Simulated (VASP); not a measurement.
# Pd: convergence, density of states at the Fermi level

Pd, Fm-3m (no. 225), 1 atom in the cell. PBEsol, density of states on a second, denser mesh; PAW potentials Pd (PBE set). VASP 6.6.1.

Wanted: states at the Fermi level within 5 %; Fermi level on the dense mesh within 0.02 eV.

POSCAR:
```
Pd
1.0
    0.0000000000      1.9465000000      1.9465000000
    1.9465000000      0.0000000000      1.9465000000
    1.9465000000      1.9465000000      0.0000000000
Pd
1
Direct
    0.0000000000      0.0000000000      0.0000000000
```

The series start from KSPACING_OPT: 0.16; k mesh: 9 × 9 × 9; Cutoff ENCUT (eV): 400; NEDOS: 3001. Each series keeps the choices made before it, and each single choice may use up half of a tolerance.

## KSPACING_OPT

| KSPACING_OPT | States at the Fermi level (states/eV/atom) | Fermi level on the dense mesh (eV) |
|---|---|---|
| 0.4 | 2.397 | 9.609 |
| 0.25 | 2.563 | 9.592 |
| 0.16 | 2.55 | 9.599 |
| 0.1 | 2.592 | 9.605 |
| 0.065 (reference) | 2.6 | 9.607 |

Chosen: 0.16, the loosest value from which every tighter one stays within half of the tolerance.

## k mesh

| k mesh | States at the Fermi level (states/eV/atom) | Fermi level on the dense mesh (eV) |
|---|---|---|
| 6 × 6 × 6 | no result | no result |
| 9 × 9 × 9 | 2.55 | 9.599 |
| 14 × 14 × 14 (reference) | 2.557 | 9.615 |

Chosen: 14 × 14 × 14; the next looser run is off by more than half of the tolerance, so convergence isn't shown beyond this value.

## Cutoff ENCUT (eV)

| Cutoff ENCUT (eV) | States at the Fermi level (states/eV/atom) | Fermi level on the dense mesh (eV) | Time (s) |
|---|---|---|---|
| 300 | 2.56 | 9.624 | 5.0 |
| 400 | 2.557 | 9.615 | 9.3 |
| 500 | 2.555 | 9.615 | 11 |
| 700 (reference) | 2.557 | 9.614 | 13 |

Chosen: 300.

## NEDOS

| NEDOS | States at the Fermi level (states/eV/atom) | Fermi level on the dense mesh (eV) | Time (s) |
|---|---|---|---|
| 301 | 2.269 | 9.633 | 5.0 |
| 1001 | 2.527 | 9.625 | 4.8 |
| 3001 (reference) | 2.56 | 9.624 | 5.0 |

Chosen: 1001.

## All choices together

| Input | States at the Fermi level (states/eV/atom) | Fermi level on the dense mesh (eV) | Time (s) |
|---|---|---|---|
| program defaults, k points 0.5 per Å apart (naive) | 2.078 | 9.517 | 1.1 |
| chosen settings | 2.527 | 9.625 | 4.8 |
| reference settings throughout | 2.621 | 9.622 | 74 |

The chosen settings stay within the tolerance of the reference run, but the reference itself isn't shown to be converged in: k mesh.

## The input

INCAR:
```
SYSTEM = Pd
PREC = Accurate
ENCUT = 300
EDIFF = 1E-6
ISMEAR = -5
SIGMA = 0.05
LASPH = .TRUE.
LREAL = .FALSE.
ALGO = Normal
NELM = 120
LWAVE = .FALSE.
LCHARG = .FALSE.
NBANDS = 13
KPAR = 2
GGA = PS
LMAXMIX = 4
NEDOS = 1001
KSPACING_OPT = 0.16
```

KPOINTS:
```
Automatic mesh
0
Gamma
  14 14 14
  0 0 0
```

Commands:
```
cat potpaw_PBE.64/Pd/POTCAR > POTCAR
mpirun -np 2 vasp_std > vasp.out
```

The chosen input took VASP 6.6.1 4.8 s on 2 cores (Intel Xeon Platinum 8488C (Sapphire Rapids)), a shared host.

## An input that fails: no diagonalisation on the second mesh

It runs to its end, but against the unchanged starting input it is off by 73 % in the states at the Fermi level, 24.679 eV in the Fermi level on the dense mesh.

Changes against the starting input:
```
+ KPOINTS_OPT_MODE = 0
```
